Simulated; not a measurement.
**GdSe2 (fluorite): a single-point run**

The task is a single-point run on GdSe2 (fluorite). The structure is shown as the input types it.

Method: DFT PBE+U, scalar-relativistic, plane waves, PAW.

1 further run of the same task is left out (set aside as unsound or not needed). Runs told in other sessions of the task aren't counted.

### Step 1. The system as given

Symmetry: Fm-3m, No. 225, cubic system. The conventional cell has a = 6.925 Å, b = 6.925 Å, c = 6.925 Å, α = 90.00°, β = 90.00°, γ = 90.00°. Gd (site symmetry m-3m) has 8 Se at 3.00 Å in its first shell of neighbours. Se (site symmetry -43m) is surrounded by 4 Gd at 3.00 Å.

Coordinates:

```
Gd Se
1.0
     0.00000    3.46255    3.46255
     3.46255    0.00000    3.46255
     3.46255    3.46255    0.00000
Gd Se
1 2
Direct
  0.00000 0.00000 0.00000
  0.25000 0.25000 0.25000
  0.75000 0.75000 0.75000
```

### Step 2. Running it

Contents of input.yaml:

```yaml
crystal:
  lattice:
    - [0.0, 3.4625532447, 3.4625532447]
    - [3.4625532447, 0.0, 3.4625532447]
    - [3.4625532447, 3.4625532447, 0.0]
  atoms:
    - { symbol: Gd, position: [0.0, 0.0, 0.0], spin: 7.0 }
    - { symbol: Se, position: [0.25, 0.25, 0.25] }
    - { symbol: Se, position: [0.75, 0.75, 0.75] }
basis:
  ecutwfc: 420
  ecutrho_ratio: 4
kpoints:
  mp_grid: { grid: [1, 1, 1] }
hamiltonian:
  xc: pbe
  hubbard: { sites: [{ species: Gd, l: f, u_eff: 6.0 }] }
scf:
  occupations: { method: gaussian, width: 0.05 }
  max_iter: 80
output:
  forces: true
  stress: true
magnetization:
  spin_polarized: true
```

Started as:

```sh
> dft run input.yaml --threads 2 --pin off --max-ram 2662MiB --backend cpu --events-out ev --progress --plain --runs-dir out
```

What happens when this is run?

The run converged and reported no error, with warnings (stability check not made). Convergence says nothing about whether the input makes sense.

Look at the input: kpoints.mp_grid.grid is [1, 1, 1]. One k-point can't sample the Brillouin zone of so small a cell.

Run again and compare: set kpoints.mp_grid.grid to [8, 8, 8].

Time and hardware: of two timed runs behind this (inputs of 3 atoms), the shorter took 1.6 s of wall time and the longer 29 s, on 2 threads of Arm Neoverse V2. The hosts were shared, and the program was a development build.
